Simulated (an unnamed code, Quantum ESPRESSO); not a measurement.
# KF (Carobbiite): Raman and infrared activity, part 2 of 3

Wanted: vibrational spectra of KF (Carobbiite) from linear and non-linear response.

Quantum ESPRESSO 8.0 development, patched; DFT LDA, scalar-relativistic, plane waves, PseudoDojo norm-conserving pseudopotentials.

So far. Step 2 (A probe with smearing): A gap of 5.8 eV opens on this mesh, so the crystal is taken as an insulator; the start stands at -3.6 GPa. Step 4 (Ground state): The cell stands at -0.011 GPa, close enough for phonons. The relaxed cell has a = 5.158 Å (conventional setting).

## (5) Zone-centre response

At q = 0 one unit cell holds all displacements; symmetry groups them into irreducible representations that are solved one by one. The response to a field gives ε∞ and the Born charges, which polar modes need. Third-order response adds the Raman tensors.

Contents of ph.in:

```
phonons
&inputph
   prefix = 'x'
   outdir = './tmp'
   fildyn = 'g.dyn'
   tr2_ph = 1.0d-18
   epsil = .true.
   lraman = .true.
   elop = .true.
/
0.000000000000 0.000000000000 0.000000000000
```

Command:

```sh
> OMP_NUM_THREADS=1 mpirun -n 2 ph.x -nk 2 -in ph.in > ph.out
```

Log:

```text
[banners, grids, parts of the stress and lines that vanish by symmetry left out]
[banner, memory and clock lines left out]
Program PHONON v.8.0dev

     Dynamical matrices for q-points given in input
     (   1q-points):
       N         xq(1)         xq(2)         xq(3)
       1   0.000000000   0.000000000   0.000000000

     ./tmp/x.save/

     IMPORTANT: XC functional enforced from input :
     Exchange-correlation= PW
                           (   1   4   0   0   0   0   0)
     Any further DFT definition will be discarded
     Please, verify this is what you really want

     G-vector sticks info

     Reading collected, re-writing distributed wavefunctions in ./tmp/

     Number and degeneracy of irreps per q-point
       N         xq(1)         xq(2)         xq(3)   N irreps
       1   0.000000000   0.000000000   0.000000000       2
        3   3

     Calculation of q =    0.0000000   0.0000000   0.0000000

     phonons

     bravais-lattice index     =            2
     lattice parameter (alat)  =       9.7479  a.u.
     unit-cell volume          =     231.5619 (a.u.)^3
     number of atoms/cell      =            2
     number of atomic types    =            2
     kinetic-energy cut-off    =      84.0000  Ry
     charge density cut-off    =     336.0000  Ry
     convergence threshold     =      1.0E-18
     beta                      =       0.7000
     number of iterations used =            4
     Exchange-correlation= PW
                           (   1   4   0   0   0   0   0)

     celldm(1)=    9.74785  celldm(2)=    0.00000  celldm(3)=    0.00000
     celldm(4)=    0.00000  celldm(5)=    0.00000  celldm(6)=    0.00000

     crystal axes: (cart. coord. in units of alat)
               a(1) = ( -0.5000  0.0000  0.5000 )
               a(2) = (  0.0000  0.5000  0.5000 )
               a(3) = ( -0.5000  0.5000  0.0000 )

     reciprocal axes: (cart. coord. in units 2 pi/alat)
               b(1) = ( -1.0000 -1.0000  1.0000 )
               b(2) = (  1.0000  1.0000  1.0000 )
               b(3) = ( -1.0000  1.0000 -1.0000 )

     Atoms inside the unit cell:

     Cartesian axes

     site n.  atom      mass           positions (alat units)
        1  K      39.0983   tau(    1) = (    0.00000    0.00000    0.00000  )
        2  F      18.9984   tau(    2) = (   -0.50000    0.50000    0.50000  )

     Computing dynamical matrix for
                    q = (   0.0000000   0.0000000   0.0000000 )

     49 Sym.Ops. (with q -> -q+G )

     G cutoff =  808.7190  (  24045 G-vectors)     FFT grid: ( 45, 45, 45)
     number of k points=    29
                       cart. coord. in units 2pi/alat
        k(    1) = (   0.0000000   0.0000000   0.0000000), wk =   0.0039062
        k(    2) = (  -0.1250000   0.1250000  -0.1250000), wk =   0.0312500
        k(    3) = (  -0.2500000   0.2500000  -0.2500000), wk =   0.0312500
        [... further k-points left out ...]

     PseudoPot. # 1 for K  read from file:
     ./pseudo/K.upf
     Pseudo is Norm-conserving + core correction, Zval =  9.0

     PseudoPot. # 2 for F  read from file:
     ./pseudo/F.upf
     Pseudo is Norm-conserving + core correction, Zval =  7.0

     Mode symmetry, O_h (m-3m)  point group:

     Electric field:
     Dielectric constant
     Born effective charges as d Force / d E
     Raman tensor
     Electro-optic tensor

     Atomic displacements:
     There are    2 irreducible representations

     Representation     1      3 modes -  To be done

     Representation     2      3 modes -  To be done

     Alpha used in Ewald sum =   2.8000

     Electric Fields Calculation

     The passes end when |ddv_scf|^2 is under  6.1E-20 (on this mesh; tr2_ph alone asks  1.0E-18)

      iter #   1   av.it.:   5.9
      thresh= 1.000E-02 alpha_mix =  0.700 |ddv_scf|^2 =  1.505E-08

      [... iterations left out ...]
      iter #   8   av.it.:  11.9
      thresh= 1.756E-10 alpha_mix =  0.700 |ddv_scf|^2 =  5.189E-21

     End of electric fields calculation

          Dielectric constant in cartesian axis

          (       2.095489567      -0.000000000      -0.000000000 )
          (       0.000000000       2.095489567       0.000000000 )
          (       0.000000000      -0.000000000       2.095489567 )

          Effective charges (d Force / dE) in cartesian axis without acoustic sum rule applied (asr)

           atom    1  K     Mean Z*:        1.15098
      Ex  (        1.15098        0.00000        0.00000 )
      Ey  (       -0.00000        1.15098       -0.00000 )
      Ez  (        0.00000       -0.00000        1.15098 )
           atom    2  F     Mean Z*:       -1.15092
      Ex  (       -1.15092        0.00000        0.00000 )
      Ey  (       -0.00000       -1.15092       -0.00000 )
      Ez  (        0.00000       -0.00000       -1.15092 )

          Effective charges Sum: Mean:        0.00005
              0.00005       -0.00000        0.00000
              0.00000        0.00005       -0.00000
              0.00000       -0.00000        0.00005

          Effective charges (d Force / dE) in cartesian axis with asr applied:
           atom    1  K     Mean Z*:        1.15095
      E*x (        1.15095        0.00000        0.00000 )
      E*y (        0.00000        1.15095        0.00000 )
      E*z (        0.00000        0.00000        1.15095 )
           atom    2  F     Mean Z*:       -1.15095
      E*x (       -1.15095       -0.00000       -0.00000 )
      E*y (       -0.00000       -1.15095       -0.00000 )
      E*z (       -0.00000       -0.00000       -1.15095 )

     Calling punch_plot_e
     Writing on file  drho

     Computing Pc [DH,Drho] |psi>

     Derivative coefficient:  0.001000    Threshold: 1.00E-12
     Non-scf  u_k: avg # of iterations = 17.0
     Non-scf Du_k: avg # of iterations = 29.8

          Dielectric constant from finite-differences

          (       2.095517914       0.000000000       0.000000000 )
          (       0.000000000       2.095517914       0.000000000 )
          (       0.000000000       0.000000000       2.095517914 )

              Electro-optic tensor is defined as
            the derivative of the dielectric tensor
              with respect to one electric field
                 units are Rydberg a.u.

            to obtain the static chi^2 multiply by 1/2

            to convert to pm/Volt multiply per 2.7502

          Electro-optic tensor in cartesian axis:

          (      -0.000000000      -0.000000000       0.000000000 )
          (      -0.000000000       0.000000000      -0.000000000 )
          (       0.000000000      -0.000000000       0.000000000 )

          (      -0.000000000      -0.000000000      -0.000000000 )
          (      -0.000000000       0.000000000      -0.000000000 )
          (      -0.000000000      -0.000000000      -0.000000000 )

          (       0.000000000      -0.000000000       0.000000000 )
          (      -0.000000000       0.000000000       0.000000000 )
          (       0.000000000       0.000000000      -0.000000000 )

          Electro-optic tensor: contribution #   1

          (      -0.000000000       0.000000000       0.000000000 )
          (       0.000000000      -0.000000000       0.000000000 )
          (      -0.000000000       0.000000000      -0.000000000 )

          (       0.000000000       0.000000000       0.000000000 )
          (       0.000000000      -0.000000000       0.000000000 )
          (       0.000000000       0.000000000       0.000000000 )

          (      -0.000000000      -0.000000000       0.000000000 )
          (      -0.000000000       0.000000000       0.000000000 )
          (       0.000000000       0.000000000      -0.000000000 )

          Electro-optic tensor: contribution #   2

          (      -0.000000000      -0.000000000      -0.000000000 )
          (       0.000000000       0.000000000      -0.000000000 )
          (      -0.000000000      -0.000000000      -0.000000000 )

          (      -0.000000000      -0.000000000      -0.000000000 )
          (       0.000000000       0.000000000      -0.000000000 )
          (       0.000000000       0.000000000      -0.000000000 )

          (      -0.000000000       0.000000000      -0.000000000 )
          (       0.000000000       0.000000000      -0.000000000 )
          (      -0.000000000      -0.000000000      -0.000000000 )

     Computing Second order response

      iter #   1   av.it.:   7.2
      thresh= 1.000E-02 alpha_mix =  0.700 |ddv_scf|^2 =  4.777E-09

      [... iterations left out ...]
      iter #   9   av.it.:  12.7
      thresh= 2.351E-11 alpha_mix =  0.700 |ddv_scf|^2 =  5.608E-22

          Raman tensor (au^-1) in cartesian axis

           atom      1
          (       0.000000000      -0.000000000      -0.000000000 )
          (      -0.000000000      -0.000000000      -0.000000000 )
          (       0.000000000      -0.000000000       0.000000000 )

          (       0.000000000       0.000000000      -0.000000000 )
          (       0.000000000       0.000000000      -0.000000000 )
          (       0.000000000      -0.000000000       0.000000000 )

          (      -0.000000000      -0.000000000       0.000000000 )
          (      -0.000000000      -0.000000000       0.000000000 )
          (      -0.000000000       0.000000000      -0.000000000 )

           atom      2
          (      -0.000000000      -0.000000000      -0.000000000 )
          (      -0.000000000      -0.000000000      -0.000000000 )
          (      -0.000000000       0.000000000       0.000000000 )

          (      -0.000000000      -0.000000000      -0.000000000 )
          (      -0.000000000      -0.000000000      -0.000000000 )
          (      -0.000000000      -0.000000000       0.000000000 )

          (      -0.000000000       0.000000000      -0.000000000 )
          (      -0.000000000       0.000000000      -0.000000000 )
          (      -0.000000000       0.000000000      -0.000000000 )

     Raman tensor (A^2)

     atom #    1    pol.  1
      0.323683124890E-22     -0.195276962159E-21     -0.586897973701E-22
     -0.559509401595E-21     -0.286335072018E-21     -0.513980346666E-21
      0.323683124890E-22     -0.422922236807E-21      0.168955477278E-21
     atom #    1    pol.  2
      0.351071696996E-21      0.396600751926E-21     -0.741625621314E-21
      0.323683124890E-22      0.760833191362E-21     -0.741625621314E-21
[...]
atom #    1    pol.  3
[...]
atom #    2    pol.  1
[...]
atom #    2    pol.  2
[...]
atom #    2    pol.  3
[...]
-0.376326094652E-21      0.363521047953E-21     -0.251121193596E-21

     Representation #   1 modes #   1   2   3

     Self-consistent Calculation

     The passes end when |ddv_scf|^2 is under  6.1E-20 (on this mesh; tr2_ph alone asks  1.0E-18)

      iter #   1   av.it.:   7.1
      thresh= 1.000E-02 alpha_mix =  0.700 |ddv_scf|^2 =  7.087E-07

      [... iterations left out ...]
      iter #   8   av.it.:  12.3
      thresh= 4.493E-10 alpha_mix =  0.700 |ddv_scf|^2 =  4.958E-20

     End of self-consistent calculation

     Convergence has been achieved

     Representation #   2 modes #   4   5   6

     Self-consistent Calculation

     The passes end when |ddv_scf|^2 is under  6.1E-20 (on this mesh; tr2_ph alone asks  1.0E-18)

      iter #   1   av.it.:   7.0
      thresh= 1.000E-02 alpha_mix =  0.700 |ddv_scf|^2 =  5.940E-07

      [... iterations left out ...]
      iter #   8   av.it.:  12.4
      thresh= 8.745E-11 alpha_mix =  0.700 |ddv_scf|^2 =  1.153E-20

     End of self-consistent calculation

     Convergence has been achieved

     Number of q in the star =    1
     List of q in the star:
          1   0.000000000   0.000000000   0.000000000

          Dielectric constant in cartesian axis

          (       2.095489567      -0.000000000      -0.000000000 )
          (       0.000000000       2.095489567       0.000000000 )
          (       0.000000000      -0.000000000       2.095489567 )

          Effective charges (d Force / dE) in cartesian axis without acoustic sum rule applied (asr)

           atom    1  K     Mean Z*:        1.15098
      Ex  (        1.15098        0.00000        0.00000 )
      Ey  (       -0.00000        1.15098       -0.00000 )
      Ez  (        0.00000       -0.00000        1.15098 )
           atom    2  F     Mean Z*:       -1.15092
      Ex  (       -1.15092        0.00000        0.00000 )
      Ey  (       -0.00000       -1.15092       -0.00000 )
      Ez  (        0.00000       -0.00000       -1.15092 )

          Effective charges Sum: Mean:        0.00005
              0.00005       -0.00000        0.00000
              0.00000        0.00005       -0.00000
              0.00000       -0.00000        0.00005

          Effective charges (d Force / dE) in cartesian axis with asr applied:
           atom    1  K     Mean Z*:        1.15095
      E*x (        1.15095        0.00000        0.00000 )
      E*y (        0.00000        1.15095        0.00000 )
      E*z (        0.00000        0.00000        1.15095 )
           atom    2  F     Mean Z*:       -1.15095
      E*x (       -1.15095       -0.00000       -0.00000 )
      E*y (       -0.00000       -1.15095       -0.00000 )
      E*z (       -0.00000       -0.00000       -1.15095 )

     Diagonalizing the dynamical matrix

     q = (    0.000000000   0.000000000   0.000000000 )

 **************************************************************************
     freq (    1) =       0.010924 [THz] =       0.364392 [cm-1]
     freq (    2) =       0.010924 [THz] =       0.364392 [cm-1]
     freq (    3) =       0.010924 [THz] =       0.364392 [cm-1]
     freq (    4) =       6.324152 [THz] =     210.950991 [cm-1]
     freq (    5) =       6.324152 [THz] =     210.950991 [cm-1]
     freq (    6) =       6.324152 [THz] =     210.950991 [cm-1]
 **************************************************************************

     Mode symmetry, O_h (m-3m)  point group:

     freq (   1-   3) =          0.4  [cm-1]   --> T_1u G_15  G_4- I
     freq (   4-   6) =        211.0  [cm-1]   --> T_1u G_15  G_4- I
```

This step gave:

* miss of the charge sum rule: 6.00e-5 e
* largest acoustic frequency at the zone centre before the sum rule: 0.36 cm⁻¹
* highest optical zone-centre mode (no LO-TO term): 210.9 cm⁻¹
* lowest optical zone-centre mode: 210.9 cm⁻¹
* mean high-frequency dielectric constant: 2.095
* largest Born charge in size (third of the trace): 1.151 e

Born charge (rows field, columns displacement), before the sum rule (e), principal values of the symmetric part by kind of site:

```csv
atom,atoms with these values,low,middle,high,mean
K1,1,1.15,1.15,1.15,1.15
F2,1,-1.15,-1.15,-1.15,-1.15
```

In full for K1:

```
1.15 0.00 0.00
0.00 1.15 0.00
0.00 0.00 1.15
```

High-frequency dielectric tensor:

```
2.10 0.00 0.00
0.00 2.10 0.00
0.00 0.00 2.10
```

The acoustic modes at Γ come out as far as 0.4 cm⁻¹ from zero, where they should vanish, a small numerical error; the Born charges miss their sum rule by 6.0e-5 e, which is good.

## (6) Zone-centre analysis

A rigid shift of the crystal must cost nothing, but grids and finite bases break this; the acoustic sum rule is imposed before the matrix is diagonalised again. With Born charges the intensities follow, and the static dielectric tensor.

Contents of dynmat.in:

```
&input
   fildyn = 'g.dyn'
   asr = 'simple'
   fileig = 'dynmat.eig'
   lperm = .true.
/
```

Command:

```sh
> dynmat.x -in dynmat.in > dynmat.out
```

Log:

```text
[banner, memory and clock lines left out]
Program DYNMAT v.8.0dev

     Reading Dynamical Matrix from file g.dyn
     ...Force constants read
     ...epsilon and Z* read
     ...Raman cross sections read
     A direction for q was not specified:TO-LO splitting will be absent

     Polarizability (A^3 units)
     multiply by 0.732513 for Clausius-Mossotti correction (not under assume_isolated = 'mt')
         2.991362    0.000000    0.000000
        -0.000000    2.991362   -0.000000
        -0.000000    0.000000    2.991362

     IR activities are in (D/A)^2/amu units

# mode   [cm-1]    [THz]      IR
    1      0.00    0.0000    0.0000
    2      0.00    0.0000    0.0000
    3      0.00    0.0000    0.0000
    4    210.95    6.3241    2.3903
    5    210.95    6.3241    2.3903
    6    210.95    6.3241    2.3903

Electronic dielectric permittivity tensor (relative, adimensional)
         2.095490    0.000000    0.000000
        -0.000000    2.095490   -0.000000
        -0.000000    0.000000    2.095490

 ... with zone-center polar mode contributions
         5.434270    0.000000    0.000000
         0.000000    5.434270    0.000000
         0.000000    0.000000    5.434270
```

Numbers from this step:

```yaml
mean_static_dielectric_constant: 5.434
```

Unit eigenvectors of the mass-weighted matrix after the sum rule; no LO-TO term. The modes at Γ (shares of kinetic energy by element, %):

```csv
mode,frequency (cm⁻¹),symmetry,K %,F %
1,0.0,acoustic,67,33
2,0.0,acoustic,67,33
3,0.0,acoustic,67,33
4,211.0,T1u,33,67
5,211.0,T1u,33,67
6,211.0,T1u,33,67
```

Displacements in mode 5 (211.0 cm⁻¹), the largest set to 1:
```
K1   0.00  0.00 -0.49
F2   0.00  0.00  1.00
```

Degenerate modes summed, no LO-TO term. Lines of the infrared spectrum (strongest = 100):

```csv
position (cm⁻¹),lines merged,label,"IR intensity, relative"
211,3,T1u,100
```

Static dielectric tensor (ions relaxed, fixed cell):

```
5.43 0.00 0.00
0.00 5.43 0.00
0.00 0.00 5.43
```

The rule moves no optical mode by more than 0.1 cm⁻¹.

## (7) Sum rules set otherwise: a sum rule for molecules or wires on a crystal

This rule also removes rotations, which suits molecules and not a crystal; it is tried to see the harm.

Contents of dynmat.in:

```
&input
   fildyn = 'g.dyn'
   asr = 'zero-dim'
   fileig = 'dynmat.eig'
   lperm = .true.
/
```

Command:

```sh
> dynmat.x -in dynmat.in > dynmat.out
```

Log:

```text
[banner, memory and clock lines left out]
Program DYNMAT v.8.0dev

     Reading Dynamical Matrix from file g.dyn
     ...Force constants read
     ...epsilon and Z* read
     ...Raman cross sections read
     Warning: this looks like a crystal, not a molecule in a box: use asr = 'crystal'
     Acoustic Sum Rule: || Z*(ASR) - Z*(orig)|| =    6.603691E-05
     Acoustic Sum Rule: ||dyn(ASR) - dyn(orig)||=    1.217990E-01
     Message from routine dynmat:
     WARNING: the charges keep any dipole. Ignore the strengths of the modes set to zero; with q typed a rigid rotation may get a frequency
     A direction for q was not specified:TO-LO splitting will be absent

     Polarizability (A^3 units)
     multiply by 0.732513 for Clausius-Mossotti correction (not under assume_isolated = 'mt')
         2.991362    0.000000    0.000000
        -0.000000    2.991362   -0.000000
        -0.000000    0.000000    2.991362

     IR activities are in (D/A)^2/amu units

# mode   [cm-1]    [THz]      IR
    1     -0.00   -0.0000    0.4116
    2     -0.00   -0.0000    0.4185
    3     -0.00   -0.0000    0.0498
    4      0.00    0.0000    2.0203
    5      0.00    0.0000    1.8804
    6    210.95    6.3241    2.3903

Electronic dielectric permittivity tensor (relative, adimensional)
         2.095490    0.000000    0.000000
        -0.000000    2.095490   -0.000000
        -0.000000    0.000000    2.095490

 ... with zone-center polar mode contributions
         3.208412   -1.112923   -1.112923
        -1.112923    3.208412    1.112923
        -1.112923    1.112923    3.208412
```

The program raised no error, yet the settings are not those of a careful run.

The fault: a sum rule for molecules or wires on a crystal; 2 optical modes are projected out to zero frequency, as if they were rotations, and the static dielectric tensor is spoilt.

For a crystal the rule has to be 'simple' or 'crystal'.

Zone-centre frequencies as printed; negative means imaginary. Modes:

```csv
mode,frequency (cm⁻¹)
1,0
2,0
3,0
4,0
5,0
6,210.9
```

## (8) The LO-TO splitting (1 0 0)

A longitudinal polar mode sets up a macroscopic field that stiffens it; the term hangs on the direction from which q goes to zero.

Contents of dynmat.in:

```
&input
   fildyn = 'g.dyn'
   asr = 'simple'
   fileig = 'dynmat.eig'
   q(1) = 1.0
   q(2) = 0.0
   q(3) = 0.0
/
```

Command:

```sh
> dynmat.x -in dynmat.in > dynmat.out
```

Log:

```text
[banner, memory and clock lines left out]
Program DYNMAT v.8.0dev

     Reading Dynamical Matrix from file g.dyn
     ...Force constants read
     ...epsilon and Z* read
     ...Raman cross sections read

     Polarizability (A^3 units)
     multiply by 0.732513 for Clausius-Mossotti correction (not under assume_isolated = 'mt')
         2.991362    0.000000    0.000000
        -0.000000    2.991362   -0.000000
        -0.000000    0.000000    2.991362

     IR activities are in (D/A)^2/amu units

# mode   [cm-1]    [THz]      IR
    1     -0.00   -0.0000    0.0000
    2      0.00    0.0000    0.0000
    3      0.00    0.0000    0.0000
    4    210.95    6.3241    2.3903
    5    210.95    6.3241    2.3903
    6    339.71   10.1841    2.3903
```

This step gave:

| Property | Result |
| --- | --- |
| highest mode moved by the LO-TO term | 339.7 cm⁻¹ |

Zone-centre frequencies as printed; negative means imaginary. Modes:

```csv
mode,frequency (cm⁻¹)
1,0
2,0
3,0
4,210.9
5,210.9
6,339.7
```

The field moves one mode, from 211 to 340 cm⁻¹; the others stay.

[end of part 2 of 3]

[Host names and launcher messages were left out of these logs when they were recorded.]

[Logs are printed without paths, hosts, clocks, repeated set-up lines and the standing remarks that a program may print on its own settings, such as how far it seeks lower states.]

[Hosts, paths, dates, database ids (printed as entryN), source tags and the programs' standing remarks are cut or masked in the printed files.]
